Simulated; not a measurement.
A strain series on CdBr2 (fluorite): uniaxial along z, other directions held

CdBr2 in the fluorite structure, relaxed with r2SCAN, then strained (uniaxial along z, other directions held; changes of length per length, axes as in the cell below) with the atoms relaxed again within the symmetry that is left. The symmetry is Fm-3m (No. 225, cubic); a = 6.941 Å in the conventional setting, 27.86 Å³ an atom. Cd has 8 Br at 3.01 Å; Br has 4 Cd at 3.01 Å. No spin polarisation. The prototype was imposed, so other structures may be more stable.

```
Cd Br
1.0
     0.00000    3.47043    3.47043
     3.47043    0.00000    3.47043
     3.47043    3.47043    0.00000
Cd Br
1 2
Cartesian
  0.0000 0.0000 0.0000
  1.7352 1.7352 1.7352
  5.2056 5.2056 5.2056
```

Gaps are the least over each mesh (r2SCAN 6×6×6, HSE06 4×4×4 when unstrained) and the special points, which keep their unstrained names; stress is the change from the unstrained cell, compression positive.

```
strain (%)  gap, r2SCAN (eV)  gap, HSE06 (eV)  edges, HSE06  stress along the strain, r2SCAN (GPa)  energy rise, r2SCAN (meV/atom)
      -5.8             0.674            1.165         X → Γ                                  +8.02                            37.3
     -4.63             0.744            1.234         X → Γ                                  +6.10                            23.0
     -4.33             0.760            1.249         X → Γ                                  +5.63                            19.9
     -0.53             0.911            1.395         X → Γ                                  +0.59                             0.3
       0.0             0.925            1.408         X → Γ                                   0.00                             0.0
```

The runs are scalar-relativistic, without spin-orbit coupling.

The meshes of the hybrids are coarse, so their gaps aren't converged to the digits shown.

Wall times with 3 atoms in the input: r2SCAN single point (5 runs), 2.1 to 15 s each; HSE06 single point (5 runs), 18 s to 3.9 min each. They ran on 2 to 4 threads (processor not recorded). Each time covers all that its run computed. The program was a development build.
